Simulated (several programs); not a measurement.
InBi (honeycomb monolayer) from semi-empirical methods to plane-wave DFT

InBi (honeycomb monolayer), relaxed with r2SCAN in the unnamed code, was computed with several methods. In-plane lattice: a = 4.749 Å, b = 4.749 Å, γ = 120.0°; thickness between the outer nuclei 0.83 Å. In has 3 Bi at 2.87 Å; Bi has 3 In at 2.87 Å. Simulation only: spin-unpolarised, and no claim that this is the phase found in nature.

```
CELL_PARAMETERS angstrom
4.74872 0.00000 0.00000
-2.37436 4.11251 0.00000
0.00000 0.00000 24.60000
ATOMIC_POSITIONS crystal
In 0.33333 0.66667 0.31638
Bi 0.66667 0.33333 0.35029
```
The sheet repeats along a and b alone.

Gaps and times are for a single point on this cell. Times are rough, from shared hosts (AMD EPYC 7R13 Processor; Intel Xeon 6975P-C; NVIDIA H100 80GB HBM3). PM6 (MOPAC), PM7 (MOPAC), GFN2-xTB (tblite) treat a cluster of cells at its zone centre, which samples few k points: where these miss a band edge, the gap comes out too large for that reason alone. Gaps from k meshes are read at a limited set of points (mesh, symmetry points, PBE's band edges), so each method's own least gap may be somewhat smaller. xTB and the PM methods were fitted mostly to molecules, and can miss a solid's gap by electronvolts. Minimal bases can be far off for gaps. Times of the plane-wave ladder aren't listed, since it ran on unlike processors and cards. GLLB-SC's gap includes the derivative discontinuity. d marks a direct gap, i an indirect one (no mark: not told apart), a dash a value that wasn't computed or didn't pass its checks.

```tsv
method	kind	gap (eV)	atoms computed	processor time
PM6 (MOPAC)	semi-empirical	7.67	cluster	–
PM7 (MOPAC)	semi-empirical	5.94	cluster	–
GFN2-xTB (tblite)	tight binding	0.81	cluster	–
light PBE (260 eV and a coarse mesh)	light plane-wave	0.12 d	2	2.4 s
PBE/single zeta (GPAW)	small basis	0.28 d	2	–
LDA	semilocal	0.11 d	2	–
PBE	semilocal	0.19 d	2	–
PBE+SOC	semilocal	0.19 d	2	–
r2SCAN	semilocal	0.45 d	2	–
LC-ωPBE	hybrid	4.27 d	2	–
PBE0	hybrid	1.17 d	2	–
GLLB-SC (GPAW)	model potential	0.49	2	–
HSE06	hybrid	0.65 d	2	–
r2SCAN0	hybrid	1.35 d	2	–
HSE06+SOC	hybrid	0.11 d	2	–
```

Against HSE06 (0.65 eV) and with closed or daggered gaps left aside, the nearest gap at the points sampled is that of GLLB-SC (GPAW) (-0.16 eV) and the farthest that of PM6 (MOPAC) (+7.02 eV). HSE06 is only a yardstick of convenience, and nearness to it can be luck.

Runs without a result: GFN1-xTB (tblite) (single point).

Only the rows marked +SOC include spin-orbit coupling.
